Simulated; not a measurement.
All numbers below come from an electronic-structure code, DFT PBE, scalar-relativistic, plane waves, PAW. All cells share a 420 eV cutoff and Γ-centred k meshes spaced about 0.3 Å⁻¹ or finer (0.25 for metals, 2π included). No spin polarisation.

A search over trial structures of Ti3Te3Mo2 gave this relaxed cell.

```cif
data_structure
_symmetry_space_group_name_H-M 'P 1'
_symmetry_Int_Tables_number 1
_cell_length_a 3.4651
_cell_length_b 3.4651
_cell_length_c 12.5388
_cell_angle_alpha 90.000
_cell_angle_beta 90.000
_cell_angle_gamma 90.000
_cell_volume 150.55
loop_
_atom_site_label
_atom_site_type_symbol
_atom_site_fract_x
_atom_site_fract_y
_atom_site_fract_z
_atom_site_occupancy
Ti1 Ti 0.00000 0.00000 0.51044 1
Ti2 Ti 0.00000 0.00000 0.98385 1
Ti3 Ti 0.00000 0.00000 0.23942 1
Te1 Te 0.50000 0.50000 0.64020 1
Te2 Te 0.50000 0.50000 0.10842 1
Te3 Te 0.50000 0.50000 0.37483 1
Mo1 Mo 0.00000 0.00000 0.77409 1
Mo2 Mo 0.50000 0.50000 0.87875 1
```

Problem. Does it survive phonon and random-displacement tests?

Solution. As far as tested, yes. The phonons at Γ show no imaginary mode. (Phonon run: 10×10×4 k mesh, Gaussian smearing of 0.10 eV.) After random moves of the atoms it relaxes back. Other q points weren't tested. The optical modes at Γ run from 63 to 247 cm⁻¹. Around Ti on its first site lie 8 Te at 2.94–2.98 Å, 1 Mo at 3.31 Å and 5 Ti at 3.40–3.47 Å; Ti on its second site has 5 Mo at 2.63–2.78 Å, 4 Te at 2.91 Å, 1 Ti at 3.20 Å and 4 Ti at 3.47 Å; around Te on its first site lie 4 Ti at 2.94 Å, 5 Mo at 2.97–2.99 Å and 5 Te at 3.33–3.47 Å; around Mo on its first site lie 1 Ti at 2.63 Å, 4 Mo at 2.78 Å, 4 Te at 2.97 Å, 1 Ti at 3.31 Å and 4 Mo at 3.47 Å; 4 more sites not described.

These runs have no spin–orbit coupling, which can matter for Te. Phonons of metals hang on the k mesh and the smearing.

Wall time of the runs, where recorded: PBE cell relaxation (8 atoms), 6.3 min on one thread; PBE phonon run, 13 min on 3 threads. They ran on Intel Xeon Platinum 8259CL (Skylake/Cascade Lake). Launch command of the longer: `dft run input.yaml --threads 3 --pin off --max-ram 7680MiB --backend cpu --events-out ev --progress --plain --runs-dir out`. This isn't a like-for-like benchmark. The hosts were shared, and the program was a development build.
